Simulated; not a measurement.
## Forms of Sn6Ge: one energy to predict

These are results of DFT PBE, scalar-relativistic, plane waves, PAW, not measurements. All cells share a 420 eV cutoff and Γ-centred k meshes spaced about 0.3 Å⁻¹ or finer (0.25 for metals, 2π included). No spin polarisation.

These are static total energies at zero pressure. Rows are sorted by volume; energies count from the lowest form computed. Coordination counts Sn atoms around Ge (those within 1.25 times the shortest such distance or 1.15 times the sum of covalent radii, 1.27 where that leaves under three; the shortest distance is added where it exceeds 1.18 times the sum of covalent radii).

```tsv
row	form	source	atoms	coordination	V (Å³/atom)	gap on mesh (eV)	ΔE (meV/atom)
1	R-3	invented	7	Ge 6	27.1	0	79
2	P6/m	invented	7	Ge 6 from 3.1 Å	27.2	0	74
3	P4/mmm	invented	7	Ge 8	28.0	0	?
4	P4/mmm	invented	7	Ge 6	28.2	0	133
5	P-31m	invented	7	Ge 6	28.4	0	130
6	R-3	invented	14	Ge 3	34.7	0	0
```

The cell of row 3:

```yaml
crystal:
  lattice:
    - [4.72873, 0.00000, 0.00000]
    - [0.00000, 4.72873, 0.00000]
    - [0.00000, 0.00000, 8.77239]
  atoms:
    - { symbol: Sn, position: [0.00000, 0.50000, 0.78425] }
    - { symbol: Sn, position: [0.50000, 0.00000, 0.78425] }
    - { symbol: Sn, position: [0.00000, 0.50000, 0.21575] }
    - { symbol: Sn, position: [0.50000, 0.00000, 0.21575] }
    - { symbol: Sn, position: [0.50000, 0.50000, 0.50000] }
    - { symbol: Sn, position: [0.00000, 0.00000, 0.50000] }
    - { symbol: Ge, position: [0.00000, 0.00000, 0.00000] }
```

Question: Estimate the missing energy, and say where the row ranks.

Answer: 92 meV/atom, which puts it above row 1 and below row 5. Counting Sn atoms around Ge, row 3 has Ge 8 and the lowest form (row 6) has Ge 3.

An observed structure of this formula, if there is one, may be missing.

For metals, differences of a few meV/atom aren't resolved. The zero gap of R-3 at 34.7 Å³/atom may come from the functional, which often closes small gaps. Cells relaxed within their symmetry can be saddle points. Some candidate types were left out of the draw beforehand, so a known form may be missing.

The lowest-energy form is also by far the most open, while the five denser cells all lie at least 74 meV/atom higher. This resembles the contrast between grey and white tin: directional sp³ bonding favours an open network, whereas close packing spreads the same valence electrons over more, weaker contacts. The count of three Sn around Ge in row 6 would fit a tetrahedral site if the fourth neighbour is Ge, though its coordinates would be needed to confirm this.

In row 3, Ge sits in a square prism of eight Sn at distances well beyond a normal Ge–Sn single bond, which suggests delocalised, metallic bonding. Coordination alone doesn't set the energy, however: the dense cells with six Sn around Ge fall on both sides of row 3, so the Sn framework probably matters as well.

The ranking doesn't establish a stable compound, since Ge and Sn are known to separate largely into the elements and no energy relative to them is given.

Timing: 12 of the runs behind this (PBE cell relaxation; inputs of 7 to 14 atoms) needed 29 s to 5.1 min of wall time each (median 2.1 min), on 1 to 4 threads of Arm Neoverse V2. Launch command of the longest: `dft run input.yaml --threads 1 --pin off --max-ram 2560MiB --backend cpu --events-out ev --progress --plain --runs-dir out`. The hosts were shared, and the program was a development build.
